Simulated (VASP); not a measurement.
# CdTe: surface energy

CdTe, slab, 16 atoms in the cell. PBE; PAW potentials Te, Cd (PBE set).

Crystal: CdTe, F-43m; Vacuum (Å): 12; k-point spacing in the plane (1/Å): 0.35; Face: (1 1 0); Atomic planes: 8; Free planes on each face: all; Starting cell: bulk cell relaxed first with the same functional.

## Input

INCAR.step1:
```
SYSTEM = CdTe
ALGO     = Normal         ! electronic algorithm
EDIFF    = 1E-7           ! SCF threshold, eV
ENCUT    = 410            ! plane-wave cutoff, eV
GGA      = PE             ! functional
ISMEAR   = 0              ! smearing method
KPAR     = 8            
LASPH    = .True.         ! aspherical terms in the spheres
LCHARG   = .False.        ! write CHGCAR
LREAL    = .False.        ! projectors in reciprocal space
LWAVE    = .False.        ! write WAVECAR
NELM     = 120            ! most SCF steps
PREC     = Accurate       ! precision mode
SIGMA    = 0.05           ! smearing width, eV
```

INCAR.step2, as INCAR.step1 but for:
```
- KPAR = 8
```

INCAR.step3, as INCAR.step2 but for:
```
+ DIPOL = 0.5 0.5 0.5
+ EDIFFG = -0.005
+ IBRION = 2
+ IDIPOL = 3
+ ISIF = 2
+ LDIPOL = .True.
+ LVACPOTAV = .True.
+ LVHAR = .True.
+ NSW = 80
```

KPOINTS.step1:
```
Automatic mesh
0
Gamma
  4 3 23
  0 0 0
```

KPOINTS.step2:
```
Automatic mesh
0
Gamma
  4 3 1
  0 0 0
```

POSCAR.step1:
```
CdTe
1.0
    4.6740300222      0.0000000000      0.0000000000
    0.0000000000      6.6100766484      0.0000000000
    2.3370150111      3.3050383242      2.3370150111
Te Cd
1 1
Direct
    0.5000000000      0.7500000000      0.0000000000
    0.0000000000      0.0000000000      0.0000000000
```

POSCAR.step2:
```
CdTe
1.0
    4.6740300222      0.0000000000      0.0000000000
    0.0000000000      6.6100766484      0.0000000000
    0.0000000000      0.0000000000     28.3591050803
Te Cd
8 8
Direct
    0.7500000000      0.0000000000      0.2115722616
    0.2500000000      0.5000000000      0.2939801869
    0.7500000000      0.0000000000      0.3763881121
    0.2500000000      0.5000000000      0.4587960374
    0.7500000000      0.0000000000      0.5412039626
    0.2500000000      0.5000000000      0.6236118879
    0.7500000000      0.0000000000      0.7060198131
    0.2500000000      0.5000000000      0.7884277384
    0.2500000000      0.2500000000      0.2115722616
    0.7500000000      0.7500000000      0.2939801869
    0.2500000000      0.2500000000      0.3763881121
    0.7500000000      0.7500000000      0.4587960374
    0.2500000000      0.2500000000      0.5412039626
    0.7500000000      0.7500000000      0.6236118879
    0.2500000000      0.2500000000      0.7060198131
    0.7500000000      0.7500000000      0.7884277384
```

Commands (each step's output is kept before the next begins):
```
cat potpaw_PBE.64/Te/POTCAR potpaw_PBE.64/Cd/POTCAR > POTCAR
cp INCAR.step1 INCAR
cp KPOINTS.step1 KPOINTS
cp POSCAR.step1 POSCAR
mpirun -np 8 vasp_std > vasp.out
rm WAVECAR CHG
cp INCAR.step2 INCAR
cp KPOINTS.step2 KPOINTS
cp POSCAR.step2 POSCAR
mpirun -np 8 vasp_std > vasp.out
rm WAVECAR CHG
cp INCAR.step3 INCAR
mpirun -np 8 vasp_std > vasp.out
```

## Result

- Surface energy (J/m²): 0.20
- Surface energy, atoms not relaxed (J/m²): 0.42

Ionisation potential: 5.24 eV on both faces.

Electron affinity: 4.24 eV on both faces.

Spacings from the top against the bulk: -9.2 %, +2.3 %, +0.1 %.

Limits: The face is cut as in the bulk; no reconstruction is tried; band edges are those on the mesh, and even and odd meshes hold different points.

VASP 6.6.1 took 996 s on 8 cores (AMD EPYC 9R45 (Zen 5)), a shared host.
